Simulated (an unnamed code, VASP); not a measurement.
## SiN in VASP and in the unnamed code

```xyz
2
Lattice="0.0000 1.8088 1.8088 1.8088 0.0000 1.8088 1.8088 1.8088 0.0000" Properties=species:S:1:pos:R:3 pbc="T T T"
Si    0.0000    0.0000    0.0000
N     1.8088    1.8088    1.8088
```

The cell comes from a database or a generator and needn't be the stable form of this composition.

Alike in both runs: task relaxation of cell and atoms; functional PBE; k mesh 10 × 10 × 10; occupations gaussian, width 0.1 eV; no spin polarisation.

|  | VASP | unnamed code |
| --- | --- | --- |
| version | VASP 6.6.1 | unnamed code |
| potentials or method | VASP PAW PBE potentials, release 64 (Si, N) | scalar-relativistic, plane waves, PAW |
| plane-wave cutoff (eV) | 600 | 420 |
| valence electrons in the cell | 9 | 9 |

```csv
,VASP,unnamed code,unnamed code less VASP
"gap on the k mesh at the Fermi level, each at its own relaxed structure (eV)",none,none,-
relaxed volume (Å³/atom),9.54,9.64,+0.100
relaxed cell length with the largest relative difference (Å),3.000,3.010,+0.0104
energy change over the relaxation (meV/atom),-1665,-1673,-8.5
```

A gap of «none» marks a metal or a gap that the smearing closes.

Caveats: the volume moved by over 15 % (VASP).
